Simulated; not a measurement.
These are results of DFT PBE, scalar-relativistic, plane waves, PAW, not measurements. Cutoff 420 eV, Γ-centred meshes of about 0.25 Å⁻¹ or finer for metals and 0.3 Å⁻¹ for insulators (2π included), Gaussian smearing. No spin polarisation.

Relaxed structures of Si2As3, with energies over the first row. Coordination counts As atoms around Si (those within 1.25 times the shortest such distance or 1.15 times the sum of covalent radii, 1.27 where that leaves under three).

| # | form | sites | V (Å³/atom) | coordination | ΔE (meV/atom) |
| --- | --- | --- | --- | --- | --- |
| 1 | P-3m1 | Si 2c, 2c; As 2d, 2d, 2d | 26.6 | Si 3 | 0 |
| 2 | tetradymite type, R-3m | Si 6c; As 6c, 3a | 18.7 | Si 6 | 202 |

A further structure, relaxed alike:

```
CELL_PARAMETERS angstrom
-1.80567 5.71509 2.80701
1.80567 -5.71509 2.80701
1.80567 5.71509 -2.80701
ATOMIC_POSITIONS crystal
Si 0.65791 0.99093 0.66698
Si 0.32394 0.99093 0.33302
As 0.61430 0.76647 0.84783
As 0.91864 0.76647 0.15217
As 0.23521 0.73521 0.50000
```

Task: Place it among the others.

Result: It falls between rows 1 and 2, 114 meV/atom above row 1, with space group Imm2 (No. 44) and 23.2 Å³/atom. Counting As atoms around Si, this cell has Si 4 and row 1 has Si 3. Row 1 holds Si–Si pairs (shortest 2.36 Å) and As–As nets (shortest 2.53 Å); in this cell the shortest Si–Si distance is 3.61 Å and the shortest As–As distance is 3.48 Å. Around Si lie 4 As at 2.38–2.42 Å; As on a site of symmetry m has 3 Si at 2.38–2.42 Å; As on a site of symmetry mm2 is surrounded by 2 Si at 2.39 Å.

No dispersion correction is applied, so the spacing and binding between layers, chains or molecules are poorly described (P-3m1), and this can change margins and order among such cells. In Imm2, R-3m an odd number of electrons in the primitive cell allows no gap without spin; a larger cell or a magnetic state could open one. With atoms moved at random, row 1 came back. Row 2 and the further cell had no clear such test and can be saddle points.

Timing: 3 of the runs behind this (PBE cell relaxation; inputs of 5 to 10 atoms) took 1.9 to 10 min of wall time each, on one thread of Intel Xeon at 2.5 GHz (Skylake/Cascade Lake). Launch command: `dft run input.yaml --threads 1 --pin off --max-ram 2560MiB --backend cpu --events-out ev --progress --plain --runs-dir out`. The hosts were shared, and the program was a development build.
